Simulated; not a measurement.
Method: PBE, scalar-relativistic; collinear spin; PAW, 420 eV, Γ-centred 6×6×3 mesh, 0.05 eV Gaussian smearing; PAW files: the program's generated set soft_2.

A compound NaXTe2 has these computed properties.

```
Space group                                  : R-3m (No. 166) at a tolerance of 0.01 Å
Conventional cell                            : a = 4.510 Å, b = 4.510 Å, c = 22.628 Å, α = 90.00°, β = 90.00°, γ = 120.00°
Volume                                       : 33.22 Å³/atom
Band gap                                     : 1.18 eV
Smallest direct gap                          : 1.29 eV (over both spins)
Magnetic state                               : antiferromagnetic
Site spin moments                            : X 6.73, -6.73 μB
Spin moment of the cell                      : 0.00 μB
Bader charges                                : Na 0.84; X 1.53; Te -1.19 e
f electrons (orthogonalised atomic orbitals) : X 7.23
```

Sites: Na on 3b, X on 3a, Te on 6c.

Problem. Which element is X?
A. Pa
B. Cm
C. Th
D. Ra

Solution. B. X is Cm, so the compound is NaCmTe2.

The structure was built from a prototype; whether the compound forms in it isn't claimed.

Semilocal functionals without a U place occupied f levels too high and empty ones too low, so gaps that touch them come out too small. For elements this heavy, spin–orbit coupling would shift levels and gaps; it isn't included here. The run wasn't fully tested for a lower electronic state. Site moments are of spin, integrated over atomic spheres.

The run behind this (8 atoms in its input, 3 SCF iterations) took 8.7 min of wall time on 2 threads (processor not recorded). The program was a development build.
